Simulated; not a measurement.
Si started on a Zr site and Si started on a Zr site, 7.24 Å apart on the ideal sites in cubic perovskite BaZrO3, 40 atoms, charge 0

All numbers come from an electronic-structure code (PAW, plane waves, no spin–orbit coupling) at the single k point (¼, ¼, ¼) without its symmetry partners. The atoms were relaxed with PBEsol in a fixed cell; other functionals are single points on those atoms unless said otherwise. The valence top and gap of the host come from its small cell on a dense mesh, with the band extrema sought between the mesh points, lined up by the mean potential, PBEsol gap 3.17 eV, HSE06 gap 4.74 eV.

Cell: a = 8.362 Å, b = 8.362 Å, c = 8.362 Å, α = 90.00°, β = 90.00°, γ = 90.00°.

Nearest atoms after relaxation, from the placed atom (for vacancies from the middle of the vacant sites): O at 1.69 Å, O at 1.71 Å, O at 1.71 Å, O at 1.82 Å, O at 2.43 Å, O at 2.51 Å, Ba at 3.41 Å, Ba at 3.49 Å.

Chemical potentials μ are those of reference phases of the elements at zero temperature by the same functional (the usual solids, diamond for C, grey Sn, and the molecules H2, N2, O2, F2, Cl2, Br2 and S8).

```
functional  E(defect) − E(host) − Σ nμ + q·E_VBM (eV)  monopole (eV)  alignment (eV)  formation energy at E_F = VBM (eV)  moment (μB)             wall time, shared host
    PBEsol                                       7.66           0.00            0.00                                7.66  0 (no spin)  11 s on NVIDIA GB300 (relaxation)
     HSE06                                       8.67           0.00            0.00                                8.67  0 (no spin)               12 s on NVIDIA GB300
```

HSE06 one-electron levels near the gap (the ten most localised at most), from the host's valence top:

| level (eV) | spin | filling | atoms sharing it | element of the atom with most weight |
| --- | --- | --- | --- | --- |
| -0.28 | both | 2.00 | 13.9 | spread |
| -0.25 | both | 2.00 | 12.0 | spread |

All elements are taken at their own reference at once; growth conditions shift these energies, within the limits that competing phases set.

The ideal cubic host may itself distort, and that gain is in these energies.

One k point and a cell of this size can leave errors of several tenths of an eV in such numbers.
